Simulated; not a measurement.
**All-electron DFT: Sn**

Cell: Sn placed on the sites of the fluorite structure (one element), then sheared and rattled, expanded.

Computed with DFT, PBE, all-electron full-potential LAPW, scalar-relativistic valence, Dirac core shells, point nucleus in a development build. Brillouin zone: 2×2×2 (half-step shift), Fermi–Dirac smearing of 0.15 eV; a denser mesh would shift the values. For a metal, stress, forces and moments on so few k-points can be far from the converged ones. On this fcc-type cell the shift lowers the mesh's symmetry. The run is spin-unpolarised. Atoms are numbered as listed.

```
Sn
1.0
    -4.07091    0.06944    3.81783
    -0.05421    3.83169    3.83305
    -4.10480    3.85036    0.03555
Sn
3
Direct
  0.69968 0.76180 0.95189
  0.94837 0.00276 0.20423
  0.45353 0.51829 0.69134
```

Forces in eV/Å:
```
Sn1   0.013 -0.025  0.001
Sn2  -0.259  0.259  0.233
Sn3   0.246 -0.234 -0.235
```

Stress tensor (GPa, compression positive):
```
-2.29 -0.01  0.43
-0.01 -4.40 -1.71
 0.43 -1.71 -4.97
```

```json
{"Pressure": "-3.88 GPa", "Largest force": "0.434 eV/Å"}
```
